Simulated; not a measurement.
Cu Kα1 powder pattern (kinematic, no thermal factors).
2θ (°) (relative intensity): 17.32 (99), 28.86 (8), 30.24 (59), 33.86 (100), 35.06 (85), 42.30 (87), 46.03 (3), 46.97 (16), 53.73 (10), 56.07 (48), 59.79 (8), 62.13 (26), 62.76 (7), 62.90 (21), 65.78 (6), 68.47 (10), 70.65 (3), 71.24 (21), 73.38 (22), 74.09 (9), 79.31 (8), 82.07 (4), 84.56 (6), 87.29 (5), 89.21 (14)

The pattern is computed from a structure relaxed with DFT PBE, scalar-relativistic, plane waves, PAW. No spin polarisation. Its elements are Cs, Mg, N.

**Question.** Give the structure.

**Answer.** CsMg3N2.
Space group P6/mmm (No. 191). a = 5.905 Å, b = 5.905 Å, c = 3.091 Å, α = 90.00°, β = 90.00°, γ = 120.00°
```csv
atom,site,symmetry,x,y,z
Cs,1b,6/mmm,0.0000,0.0000,0.5000
Mg,3f,mmm,0.5000,0.5000,0.0000
N,2d,-6m2,0.3333,0.6667,0.5000
```

A pattern alone doesn't exclude other cells with like lines; this is the one computed.

It was reached by relaxing an invented guess, and it needn't be the stable form of this composition.

Wall times with 6 atoms in the input, where recorded: PBE cell relaxation, 40 s; PBE single point, 51 s. They ran on one thread of Arm Neoverse V2. The times give a sense of scale, and aren't a controlled comparison. The hosts were shared, so the times are rough. The program was a development build.
